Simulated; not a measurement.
ZrAs, 2 atoms in the cell. It takes space group P6mm (No. 183, hexagonal). The conventional cell has a = 2.949 Å, b = 2.949 Å, c = 5.810 Å, α = 90.00°, β = 90.00°, γ = 120.00°. Around Zr (site symmetry 6mm) lie 1 As at 2.34 Å. As (site symmetry 6mm) has 1 Zr at 2.34 Å as nearest neighbours. The cell was built by a generator and needn't be a form met in nature.

```yaml
Program: an electronic-structure code
Task: band structure
Functional: PBE
Potentials_or_basis: built-in PAW
Cutoff: "420 eV (not typed: the program's choice for these potentials)"
k_mesh: 10 × 10 × 5
Occupations: fermi-dirac, width 0.05 eV
Spin: no spin polarisation
Path: "[[\"G\", \"M\", \"K\", \"G\", \"A\", \"L\", \"H\", \"A\"], [\"L\", \"M\"], [\"K\", \"H\"]]"
Points_for_each_segment_of_the_path: 14
```

Potentials or basis: built-in PAW.

Launch:

```bash
$ dft run input.yaml --threads 2 --pin off --max-ram 5632MiB --backend cpu --events-out ev --progress --plain --runs-dir out
```

Hardware: 2 threads of Arm Neoverse V1, with other jobs on the host.

Problem. How long does it take, and how much memory?

Solution. Run time: 4.7 s on 2 threads of Arm Neoverse V1, with other jobs on the host, peak memory 0.34 GiB. Counts: scf iterations 7, plane waves 835, k points 42, bands 20.
